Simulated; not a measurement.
# ScAs: the band gap up the ladder of functionals

Aim: see whether ScAs built on the rocksalt prototype has a gap and how its size depends on the level of theory: PBE, r2SCAN, HSE06.

Program: an electronic-structure code. PAW datasets, plane waves. Computed at 0 K without zero-point motion; spin polarisation is off.

## (1) Starting point

The cell was relaxed beforehand with r2SCAN.

Space group Fm-3m (No. 225), cubic; a = 5.474 Å in the conventional setting, 20.51 Å³ an atom. Near Sc stand 6 As at 2.74 Å; near As stand 6 Sc at 2.74 Å.

The structure in full:

```
Sc As
1.0
     0.00000    2.73714    2.73714
     2.73714    0.00000    2.73714
     2.73714    2.73714    0.00000
Sc As
1 1
Cartesian
  0.0000 0.0000 0.0000
  2.7371 2.7371 2.7371
```

## (2) PBE band path

input.yaml

```yaml
crystal:
  lattice:
    - [0.0, 2.7371433434, 2.7371433434]
    - [2.7371433434, 0.0, 2.7371433434]
    - [2.7371433434, 2.7371433434, 0.0]
  atoms:
    - { symbol: Sc, position: [0.0, 0.0, 0.0] }
    - { symbol: As, position: [0.5, 0.5, 0.5] }
kpoints:
  mp_grid: { grid: [8, 8, 8] }
  band_path:
    path:
      - [[0.0, 0.0, 0.0], [0.5, -8.376647352538e-35, 0.5], [0.625, 0.25, 0.625]]
      - [[0.375, 0.375, 0.75], [0.0, 0.0, 0.0], [0.5, 0.5, 0.5], [0.5, 0.25, 0.75], [0.5, -8.376647352538e-35, 0.5]]
    npoints: 10
hamiltonian:
  xc: pbe
scf:
  occupations: { method: fermi_dirac, width: 0.02 }
  n_extra_bands: 4
output:
  forces: true
  stress: true
  eigenvalues: true
```

Command:

```
dft run input.yaml --threads 4 --pin off --max-ram 7372MiB --backend cpu --events-out ev --progress --plain --runs-dir out
```

The program printed:

```text
Warning: RAYON_NUM_THREADS=4 ignored (pool sized by the plan → 4); use --threads N
scf.n_extra_bands = 4 over 13 filled bands (N_el = 26.0): the run solves 17 bands
Engine: dft, aarch64-unknown-linux-gnu
Pseudopotentials: kind: paw
Pseudopotential: Sc, paw, valence charge 11, recommended cutoff 420 eV (normal), Sc.paw
Pseudopotential: As, paw, valence charge 15, recommended cutoff 420 eV (normal), As.paw
Functional definition: PBE
  parameter kappa = 0.804
  parameter beta = 0.06672455060314922
  exchange = pbe_x(kappa = kappa, mu = beta*pi^2/3)
  correlation = pbe_c(beta = beta)
Crystal: 2 atoms, lattice volume = 41.013 Å³
Basis set: ecut = 420 eV, 821 PW (Γ), exchange–correlation on 54×54×54 points (8 copies of the dense FFT grid, shifted against one another)
Bands: 17, of which v1, the nominal top of the filled ones, is band 13 counted from 1 (12 counted from 0)
Symmetry: 48 space group operations
Space group: Fm-3m (ITA 225), of the structure as read, at distance tolerance 3.4e-5 Å
k-points: 29 of 512
Non-local potential: Sc, projectors of the file, l = 0: 3, l = 1: 2, l = 2: 3, l = 3: 1
Non-local potential: As, projectors of the file, l = 0: 2, l = 1: 2, l = 2: 3, l = 3: 1
PAW form: soft (Blöchl's): semilocal exchange-correlation on the pseudo side does not see the compensation charge
PAW one-centre angular grid: Sc, 590 points (default); XC on 64 Gauss nodes
PAW one-centre angular grid: As, 590 points (default); XC on 64 Gauss nodes
Initial density: superposition of atomic densities (neutral atoms: chi_scale 0, normalization atom), corrected by the library's trained network
Initial wavefunctions: pseudopotential atomic-orbital guess
Functional: x = pbe(κ = 0.804, μ = 0.2195149727645171), c = pbe(β = 0.06672455060314922)
SCF iter   1: F=—  HF=-6994.707718 eV  |F-HF|=—  |Δ(HF+E_count)|=         —  Δρ=8.19e-4  dr2=2.58e-4  ethr=1.77e-3  ⟨swp⟩=5.2  Hψ=2064  notcnv=0
preconditioner: auto → none  [insulator: Δε(μ)=0.189 eV  Ē_g=6.798 eV  σ=0.020 eV  W_gap=0.50  n_scr=14 (ndim 8)  ℏωp=16.4 eV  f_vac=0.000  D(μ)=0.59/eV (n_scr^D=0)  ε∞_Penn≈6.8]
SCF iter   2: F=—  HF=-6994.707321 eV  |F-HF|=—  |Δ(HF+E_count)|=   3.96e-4  Δρ=3.96e-4  dr2=3.05e-5  ethr=9.91e-7  ⟨swp⟩=2.0  Hψ=931  notcnv=0
SCF iter   3: F=—  HF=-6994.707348 eV  |F-HF|=—  |Δ(HF+E_count)|=   2.68e-5  Δρ=1.02e-4  dr2=2.13e-6  ethr=1.17e-7  ⟨swp⟩=2.0  Hψ=839  notcnv=0
iter 4 did not close the SCF: its close was put off for the readings that it lacked (scf_convergence_deferred on its scf_iter line)
SCF iter   4: F=-6994.707350 eV  HF=-6994.707350 eV  |F-HF|=1.15e-7  |Δ(HF+E_count)|=   1.37e-6  Δρ=2.28e-5  dr2=7.30e-8  ethr=8.18e-9  ⟨swp⟩=2.0  Hψ=839  notcnv=0
iter 5 did not close the SCF: its close was put off for the readings that it lacked (scf_convergence_deferred on its scf_iter line)
SCF iter   5: F=-6994.707350 eV  HF=-6994.707350 eV  |F-HF|=6.29e-10  |Δ(HF+E_count)|=   1.25e-7  Δρ=2.38e-6  dr2=1.09e-9  ethr=2.81e-10  ⟨swp⟩=2.0  Hψ=604  notcnv=0
SCF iter   6: F=-6994.707350 eV  HF=-6994.707350 eV  |F-HF|=8.19e-12  |Δ(HF+E_count)|=   1.29e-9  Δρ=2.94e-7  dr2=1.20e-11  ethr=4.19e-12  ⟨swp⟩=1.1  Hψ=1461  notcnv=0
SCF 1 converged in 6 iterations: F = -6994.707350 eV  dr2 = 1.20e-11
NSCF: frozen V_eff on 62 k-points
SCF converged after 6 iterations
Free energy (F): -6994.707350 eV
Harris-Foulkes:  -6994.707350 eV  (|F-HF|=8.19e-12)
Internal energy: -6994.706685 eV  (E = F + TS)
E sigma→0 (E₀):  -6994.707017 eV
Entropy (-TS):   -0.000665 eV (-0.332 meV/atom)
Fermi energy:    10.967262 eV
--- Per-component energies (eV) ---
  E_band       = -363.095156
  E_kinetic    = 366.562257
  E_local      = -2427.793394  (includes V_loc(G=0)·N_el)
  E_nonlocal   = -589.255899
  E_hartree    = 1191.016430
  E_xc         = -185.532650
  E_vxc        = -211.109392  (∫ρ·V_xc dr)
  E_paw        = -2790.343736  (= ΣΔE_a)
  E_vpaw       = 116.468418  (= ΣTr[D̂ρ^β])
  E_aug_tail   = 0.000018  (compensation charges beyond the density's cutoff)
  E_ewald      = -2559.359710
  E_smearing   = -0.000665  (= −TS)
  E_closure    = 0.000000  (closes the sum)
  Σ components = -6994.707350   (vs F -6994.707350, Δ=0.00e0)
--- Forces (eV/Å), atoms counted from 1 ---
  atom   1  Sc    -0.00000000     0.00000000     0.00000000
  atom   2  As     0.00000000    -0.00000000     0.00000000
  max |Σ_I F_I| component: 1.05e-30 eV/Å
--- Stress (GPa, compression-positive) ---
        0.477984       0.000000       0.000000
        0.000000       0.477984       0.000000
        0.000000       0.000000       0.477984
  P = ⅓ Tr σ = 0.4780 GPa (4.780 kbar)
--- Band table (eV; the first three rows and the last of 29) ---
  k-point 0: bands = ["-38.5844", "-23.6131", "-23.6131", "-23.5969", "-23.5969", "-23.5969", "-17.1812", "-17.1812", "-17.1812", "-0.6103", "11.9219", "11.9219", "11.9219", "12.0067", "12.0067", "12.0067", "12.4225"]
  k-point 1: bands = ["-38.5833", "-23.6134", "-23.6134", "-23.5969", "-23.5967", "-23.5967", "-17.1949", "-17.1816", "-17.1816", "-0.4269", "10.3136", "10.8380", "10.8380", "12.2349", "12.2349", "12.6088", "13.6405"]
  k-point 2: bands = ["-38.5808", "-23.6144", "-23.6144", "-23.5967", "-23.5962", "-23.5962", "-17.2277", "-17.1825", "-17.1825", "0.0745", "8.3815", "9.8794", "9.8794", "12.6761", "12.6761", "12.9092", "15.1294"]
  k-point 28: bands = ["-38.5750", "-23.6141", "-23.6120", "-23.5960", "-23.5960", "-23.5940", "-17.2350", "-17.2350", "-17.2105", "1.1157", "8.0043", "8.0043", "8.5792", "13.2117", "13.2117", "13.7936", "13.9116"]
```

Wall time 2.9 s (4 threads of Arm Neoverse V2, shared host); peak memory 0.31 GiB.

Near the gap, in eV above the top of the last filled band v; c is the band after it:

```
point    v−1      v      c   c+1
    Γ   0.00   0.00   0.08  0.08
    X  -1.86  -1.86  -1.44  1.15
    U  -4.01  -2.45   0.21  1.74
    K  -4.01  -2.45   0.21  1.74
    L  -2.85  -2.85   1.57  1.57
    W  -3.92  -3.34   1.29  1.29
```

Bands v and c along the path (eV from the top of v):

```
distance (1/Å)  point      v      c
          0.00      Γ   0.00   0.08
          0.23         -0.78  -0.10
          0.46         -1.37  -0.53
          0.69         -1.70  -0.99
          0.92         -1.83  -1.32
          1.15      X  -1.86  -1.44
          1.23         -1.90  -1.18
          1.31         -2.01  -0.83
          1.39         -2.15  -0.49
          1.47         -2.30  -0.14
          1.55      U  -2.45   0.21
          1.55      K  -2.45   0.21
          1.68         -2.62   0.75
          1.92         -2.72   1.15
          2.16         -2.40   0.69
          2.41         -1.53   0.32
          2.65         -0.46   0.11
          2.77      Γ   0.00   0.08
          2.87         -0.38   0.17
          3.07         -1.30   0.38
          3.27         -2.04   0.75
          3.47         -2.55   1.20
          3.67         -2.81   1.53
          3.76      L  -2.85   1.57
          3.85         -2.84   1.54
          4.01         -2.80   1.38
          4.17         -2.79   1.27
          4.33         -2.92   1.19
          4.50         -3.24   1.25
          4.58      W  -3.34   1.29
          4.63         -3.32   1.07
          4.75         -3.10   0.55
          4.86         -2.72  -0.05
          4.98         -2.26  -0.68
          5.09         -1.91  -1.28
          5.15      X  -1.86  -1.44
```

At the PBE level the bands overlap by 1.44 eV: a metal.

## (3) r2SCAN at the same geometry

After the self-consistent run the levels are solved at the k-points that the input lists.

input.yaml

```yaml
crystal:
  lattice:
    - [0.0, 2.7371433434, 2.7371433434]
    - [2.7371433434, 0.0, 2.7371433434]
    - [2.7371433434, 2.7371433434, 0.0]
  atoms:
    - { symbol: Sc, position: [0.0, 0.0, 0.0] }
    - { symbol: As, position: [0.5, 0.5, 0.5] }
kpoints:
  mp_grid: { grid: [8, 8, 8] }
  band_path:
    path:
      - [0.0, 0.0, 0.0]
      - [0.5, 0.0, 0.5]
      - [0.625, 0.25, 0.625]
      - [0.375, 0.375, 0.75]
      - [0.5, 0.5, 0.5]
      - [0.5, 0.25, 0.75]
    npoints: 1
hamiltonian:
  xc: r2scan
scf:
  occupations: { method: fermi_dirac, width: 0.02 }
  n_extra_bands: 4
output:
  forces: true
  stress: true
  eigenvalues: true
  write_density: true
  write_potential: true
  elf: true
  volumetric_format: npy
```

Command:

```
dft run input.yaml --threads 4 --pin off --max-ram 7372MiB --backend cpu --events-out ev --progress --plain --runs-dir out
```

The program printed:

```text
Warning: RAYON_NUM_THREADS=4 ignored (pool sized by the plan → 4); use --threads N
scf.n_extra_bands = 4 over 13 filled bands (N_el = 26.0): the run solves 17 bands
[... 2 set-up lines as earlier in the session ...]
Pseudopotential: Sc, paw, valence charge 11, recommended cutoff 500 eV (meta_gga), Sc.paw
Pseudopotential: As, paw, valence charge 15, recommended cutoff 500 eV (meta_gga), As.paw
Functional definition: r2SCAN
  parameter k0 = 0.174
  parameter k1 = 0.065
  parameter a1 = 4.9479
  exchange = r2scan_x(k0 = k0, k1 = k1, a1 = a1)
  correlation = r2scan_c
Crystal: 2 atoms, lattice volume = 41.013 Å³
Basis set: ecut = 500 eV, 1037 PW (Γ), exchange–correlation on 120×120×120 points (64 copies of the dense FFT grid, shifted against one another)
Bands: 17, of which v1, the nominal top of the filled ones, is band 13 counted from 1 (12 counted from 0)
[... 2 set-up lines as earlier in the session ...]
k-points: 29 of 512
[... 3 set-up lines as earlier in the session ...]
PAW frozen core: Sc, regenerated for the run's functional (the file was generated under x = pbe(κ = 0.804, μ = 0.2195149727645171), c = pbe(β = 0.06672455060314922))
PAW frozen core: As, regenerated for the run's functional (the file was generated under x = pbe(κ = 0.804, μ = 0.2195149727645171), c = pbe(β = 0.06672455060314922))
PAW one-centre angular grid: Sc, 590 points (default); XC on 160 Gauss nodes
PAW one-centre angular grid: As, 590 points (default); XC on 160 Gauss nodes
[... 2 set-up lines as earlier in the session ...]
Functional: x = r2scan, c = r2scan; τ floored in thin density (d = 2e-4 eV/Å³)
SCF iter   1: F=—  HF=-7008.360283 eV  |F-HF|=—  |Δ(HF+E_count)|=         —  Δρ=1.42e-2  dr2=1.37e-1  dr2_τ=9.66e-3  ethr=1.77e-3  ⟨swp⟩=5.4  Hψ=2083  notcnv=0
preconditioner: auto → Kerker (q_TF=auto, 2.529 Å⁻¹)  [metal: Δε(μ)=0.025 eV  Ē_g=7.575 eV  σ=0.020 eV  W_gap=0.28  n_scr=14 (ndim 8)  ℏωp=16.4 eV  f_vac=0.000  D(μ)=0.72/eV (n_scr^D=0)]
SCF iter   2: F=—  HF=-7008.380697 eV  |F-HF|=—  |Δ(HF+E_count)|=   2.04e-2  Δρ=5.39e-3  dr2=2.15e-2  dr2_τ=7.89e-4  ethr=5.25e-4  ⟨swp⟩=2.2  Hψ=1000  notcnv=0  defer=1
preconditioner: auto → none  [insulator: Δε(μ)=0.486 eV  Ē_g=7.354 eV  σ=0.020 eV  W_gap=0.61  n_scr=14 (ndim 8)  ℏωp=16.4 eV  f_vac=0.000  D(μ)=0.76/eV (n_scr^D=0)  ε∞_Penn≈6.0]
SCF iter   3: F=—  HF=-7008.377903 eV  |F-HF|=—  |Δ(HF+E_count)|=   2.79e-3  Δρ=2.25e-3  dr2=1.81e-3  dr2_τ=1.89e-4  ethr=8.27e-5  ⟨swp⟩=2.9  Hψ=775  notcnv=0  defer=1
SCF iter   4: F=—  HF=-7008.377774 eV  |F-HF|=—  |Δ(HF+E_count)|=   1.29e-4  Δρ=6.40e-4  dr2=7.19e-5  dr2_τ=9.96e-6  ethr=6.96e-6  ⟨swp⟩=2.3  Hψ=845  notcnv=0  defer=1
SCF iter   5: F=—  HF=-7008.377848 eV  |F-HF|=—  |Δ(HF+E_count)|=   7.38e-5  Δρ=1.61e-4  dr2=5.95e-6  dr2_τ=4.63e-7  ethr=2.77e-7  ⟨swp⟩=2.0  Hψ=936  notcnv=0  defer=1
SCF iter   6: F=-7008.377854 eV  HF=-7008.377854 eV  |F-HF|=3.08e-8  |Δ(HF+E_count)|=   5.45e-6  Δρ=1.12e-5  dr2=2.78e-8  dr2_τ=3.30e-9  ethr=3.85e-10  ⟨swp⟩=5.8  Hψ=2919  notcnv=0
SCF 1 converged in 6 iterations: F = -7008.377854 eV  dr2 = 2.78e-8
NSCF: frozen V_eff on 6 k-points
SCF converged after 6 iterations
Free energy (F): -7008.377854 eV
Harris-Foulkes:  -7008.377854 eV  (|F-HF|=3.08e-8)
Internal energy: -7008.377139 eV  (E = F + TS)
E sigma→0 (E₀):  -7008.377496 eV
Entropy (-TS):   -0.000715 eV (-0.358 meV/atom)
Fermi energy:    10.893325 eV
--- Per-component energies (eV) ---
  E_band       = -383.816653
  E_kinetic    = 366.709220
  E_local      = -2427.261958  (includes V_loc(G=0)·N_el)
  E_nonlocal   = -590.150959
  E_hartree    = 1191.558517
  E_xc         = -176.987716
  E_vxc        = -229.246417  (∫ρ·V_xc dr)
  E_paw        = -2811.188630  (= ΣΔE_a)
  E_vpaw       = 99.357568  (= ΣTr[D̂ρ^β])
  E_aug_tail   = -0.000003  (compensation charges beyond the density's cutoff)
  E_vtau       = 13.657488  (kinetic-family band-sum trace: ∫τ·v_τ [+ j·A + Jᵃ·Aᵃ] dr)
  E_ewald      = -2559.359710
  E_core_change = -1.695900  (= ΣΔE_core)
  E_smearing   = -0.000715  (= −TS)
  E_closure    = 0.000000  (closes the sum)
  Σ components = -7008.377854   (vs F -7008.377854, Δ=0.00e0)
--- Forces (eV/Å), atoms counted from 1 ---
  atom   1  Sc    -0.00000000    -0.00000000     0.00000000
  atom   2  As     0.00000000    -0.00000000    -0.00000000
  max |Σ_I F_I| component: 1.58e-30 eV/Å
--- Stress (GPa, compression-positive) ---
       -0.008916      -0.000000      -0.000000
       -0.000000      -0.008916      -0.000000
       -0.000000      -0.000000      -0.008916
  P = ⅓ Tr σ = -0.0089 GPa (-0.089 kbar)
--- Band table (eV; the first three rows and the last of 29) ---
  k-point 0: bands = ["-40.8110", "-24.2847", "-24.2847", "-24.2672", "-24.2672", "-24.2672", "-18.4158", "-18.4158", "-18.4158", "-1.1959", "11.7937", "11.7937", "11.7937", "12.1781", "12.1781", "12.1781", "12.4874"]
  k-point 1: bands = ["-40.8099", "-24.2852", "-24.2852", "-24.2672", "-24.2670", "-24.2670", "-18.4297", "-18.4160", "-18.4160", "-1.0044", "10.2375", "10.7329", "10.7329", "12.3956", "12.3956", "12.7784", "13.7097"]
  k-point 2: bands = ["-40.8073", "-24.2864", "-24.2864", "-24.2670", "-24.2664", "-24.2664", "-18.4632", "-18.4164", "-18.4164", "-0.4808", "8.2370", "9.7286", "9.7286", "12.8576", "12.8576", "13.1447", "15.2669"]
  k-point 28: bands = ["-40.8015", "-24.2862", "-24.2835", "-24.2662", "-24.2662", "-24.2639", "-18.4700", "-18.4700", "-18.4450", "0.6131", "7.7963", "7.7963", "8.3771", "13.4076", "13.4076", "13.9788", "14.1495"]
```

Run time: 2.9 s. Hardware: 4 threads of Arm Neoverse V2, shared host; peak memory 0.44 GiB.

Band energies at the special points (eV, zero at the top of v, the last band that the electrons fill by count):

```
point    v−1      v      c   c+1
    Γ   0.00   0.00   0.38  0.38
    X  -1.93  -1.93  -1.16  1.36
    U  -4.07  -2.52   0.52  2.10
    K  -4.07  -2.52   0.52  2.10
    L  -2.91  -2.91   1.92  1.92
    W  -4.00  -3.42   1.61  1.61
```

r2SCAN: no gap; the band counted as the lowest empty one dips 1.16 eV below the top of the last filled one.

Axes a, b and c in the maps are those of this run's conventional cell (a, b, c = 5.474, 5.474, 5.474 Å).

Density in a lattice plane of the grid's cell (edges 5.47 and 5.47 Å, at 0.000 of the third edge), which holds Sc and As.

Values in e/Å³, 12 rows by 12 columns:
```
 5.14  2.63  0.37  0.22  0.51  2.74  8.89  2.74  0.51  0.22  0.37  2.64
 0.75  0.37  0.13  0.14  0.26  0.51  0.74  0.51  0.26  0.14  0.13  0.37
 0.29  0.22  0.14  0.10  0.14  0.22  0.29  0.22  0.14  0.10  0.14  0.22
 0.74  0.51  0.26  0.14  0.13  0.37  0.75  0.37  0.13  0.14  0.26  0.51
 8.89  2.74  0.51  0.22  0.37  2.63  5.14  2.64  0.37  0.22  0.51  2.74
33.88  8.89  0.74  0.29  0.75  5.14  7.29  5.14  0.75  0.29  0.74  8.89
 8.89  2.74  0.51  0.22  0.37  2.64  5.14  2.63  0.37  0.22  0.51  2.74
 0.74  0.51  0.26  0.14  0.13  0.37  0.75  0.37  0.13  0.14  0.26  0.51
 0.29  0.22  0.14  0.10  0.14  0.22  0.29  0.22  0.14  0.10  0.14  0.22
 0.75  0.37  0.13  0.14  0.26  0.51  0.74  0.51  0.26  0.14  0.13  0.37
 5.14  2.64  0.37  0.22  0.51  2.74  8.89  2.74  0.51  0.22  0.37  2.63
 7.29  5.14  0.75  0.29  0.74  8.89 33.88  8.89  0.74  0.29  0.75  5.14
```
Columns run along the first of these edges and rows up along the second, over one cell in 12 and 12 even steps from the bottom left corner. Atoms in the plane (fractional): Sc at (0.00, 0.00), Sc at (0.50, 0.50), As at (0.00, 0.50), As at (0.50, 0.00).

ELF in the same plane.

Ten even steps from '0' (0.00) to '9' (0.74):
```
469842699852225899624896
999511699976567899611589
764101589999899998510146
221112368999999986321112
666543234566666543234566
999986321112221112368999
899998510146764101589999
567999611599998511699876
225899624896469842699852
324799625983038952699742
225899624896469842699852
567899611589999511699976
899998510146764101589999
999986321112221112368999
666543234566666543234566
221112368999999986321112
764101589999899998510146
998511699876567999611599
469842699852225899624896
038952699742324799625983
```
Columns run along the first of these edges and rows up along the second, over one cell in 24 and 20 even steps from the bottom left corner. Atoms in the plane (fractional): Sc at (0.00, 0.00), Sc at (0.50, 0.50), As at (0.00, 0.50), As at (0.50, 0.00).

Both are smooth fields of the valence electrons: close to the nuclei they are not physical.

Outside the cores ELF peaks at 0.73 beside As, off the lines to its neighbours, 1.2 Å from As; 0.72 on the As–Sc line, 1.2 Å from As.

## (4) Single point with HSE06

input.yaml: that of step 3 with these lines changed.

```diff
@@ -9,14 +9,5 @@
 kpoints:
-  mp_grid: { grid: [8, 8, 8] }
-  band_path:
-    path:
-      - [0.0, 0.0, 0.0]
-      - [0.5, 0.0, 0.5]
-      - [0.625, 0.25, 0.625]
-      - [0.375, 0.375, 0.75]
-      - [0.5, 0.5, 0.5]
-      - [0.5, 0.25, 0.75]
-    npoints: 1
+  mp_grid: { grid: [6, 6, 6] }
 hamiltonian:
-  xc: r2scan
+  xc: hse06
 scf:
```

Command:

```
dft run input.yaml --threads 4 --pin off --max-ram 7372MiB --backend cpu --events-out ev --progress --plain --runs-dir out
```

The program printed, cut to the lines that bear on the results:

```text
Warning: output.stress: scf.convergence.dr2_threshold = 1e-7 eV (the SCF's general default) is looser than the 2e-10 eV advised for a printed stress (1e-10 eV for each atom of the cell: 2). What an SCF threshold leaves in a stress goes as its square root, and in the free energy as the [...]
Warning: output.stress: scf.exx.energy_threshold = 1e-6 eV is looser than the 2e-8 eV advised for a stress under a hybrid functional (1e-8 eV for each atom of the cell: 2). Every SCF of the exchange loop can meet its threshold on dr2 while the loop round them stops early: no threshold on [...]
Warning: RAYON_NUM_THREADS=4 ignored (pool sized by the plan → 4); use --threads N
scf.n_extra_bands = 4 over 13 filled bands (N_el = 26.0): the run solves 17 bands
[...]
[... 3 set-up lines as earlier in the session ...]
Functional definition: HSE06
[...]
Crystal: 2 atoms, lattice volume = 41.013 Å³
Basis set: ecut = 420 eV, 821 PW (Γ), exchange–correlation on 54×54×54 points (8 copies of the dense FFT grid, shifted against one another)
[...]
hybrid outer 2: dexx = +1.677e-6 eV, tail = 3.21e-8 eV, Δε = 4.35e-3 eV (about 1.43e-4 eV left of the loop's levels)
hybrid SCF converged: 2 outer / 12 inner (+7 warm-up), last move |dexx| = 1.68e-6 eV, tail = 3.21e-8 eV
Stability not checked: this state was not tested for a lower state beside it, because the functional holds exact exchange (a hybrid, or Hartree-Fock), whose exchange loop this test does not read (fock_operator; see scf.lower_state_search)
Free energy (F): -6996.343628 eV
Frozen-core exchange: fock
[...]
E sigma→0 (E₀):  -6996.343628 eV
Entropy (-TS):   -0.000001 eV (-0.001 meV/atom)
Fermi energy:    10.905561 eV
[...]
--- Forces (eV/Å), atoms counted from 1 ---
  atom   1  Sc    -0.00000000    -0.00000000     0.00000000
  atom   2  As    -0.00000000     0.00000000    -0.00000000
[...]
--- Stress (GPa, compression-positive) ---
       -0.224054      -0.000000       0.000000
       -0.000000      -0.224054      -0.000000
       -0.000000      -0.000000      -0.224054
  P = ⅓ Tr σ = -0.2241 GPa (-2.241 kbar)
--- Band table (eV; the first three rows and the last of 16) ---
  k-point 0: bands = ["-43.0723", "-27.2164", "-27.2164", "-27.2034", "-27.2034", "-27.2034", "-20.0812", "-20.0812", "-20.0812", "-2.1084", "11.8074", "11.8074", "11.8074", "12.5496", "12.5496", "12.5496", "12.7857"]
[...]
```

It took 14 s on 4 threads of Arm Neoverse V2, shared host; peak memory 1.4 GiB.

At the HSE06 level the bands overlap by 1.08 eV among the points of the k mesh: a metal.

## (5) Results

```
 level  gap (eV)                kind  from PBE (eV)
   PBE     -1.44             overlap              0
r2SCAN     -1.16             overlap          +0.28
 HSE06     -1.08  overlap, mesh only          +0.36
```

Meshes: PBE 8×8×8, r2SCAN 8×8×8, HSE06 6×6×6. Gaps marked «mesh only» don't see the path that PBE's does.

In words: Every level leaves the bands touching or overlapping.
